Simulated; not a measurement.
Free-standing sheet of SiSO (a trial structure of the 1T type):

```
CELL_PARAMETERS angstrom
2.99220 0.00000 0.00000
-1.49610 2.59132 0.00000
0.00000 0.00000 32.00000
ATOMIC_POSITIONS crystal
Si 0.00000 0.00000 0.50521
O 0.33333 0.66667 0.53255
S 0.66667 0.33333 0.46225
```

Method: DFT PBE+D3(BJ), scalar-relativistic, plane waves, PAW. Plane waves to 420 eV, a k mesh through Γ of 12×12×1 on the computed 3-atom cell and Gaussian smearing (0.02 eV); no spin polarisation. The sheet is isolated along c (Coulomb cut-off).

Without a field its gap is 1.27 eV.

Question: An external electric field is applied along +c with the atoms held. How do the gap, the energy and the largest force respond?

Answer:
| field (V/Å) | gap | ΔE (meV/cell) | largest force (eV/Å) |
| --- | --- | --- | --- |
| -0.20 | 1.23 eV | -7.4 | 0.104 |
| +0.10 | 1.28 eV | 1.3 | 0.054 |
| +0.20 | 1.30 eV | 1.0 | 0.107 |
| +0.35 | 1.32 eV | -2.5 | 0.187 |

Run times: 5 timed runs behind this (PBE+D3(BJ) single point; inputs of 3 atoms) needed 14 to 33 s of wall time each (median 15 s), on one thread (processor not recorded). The program was a development build.
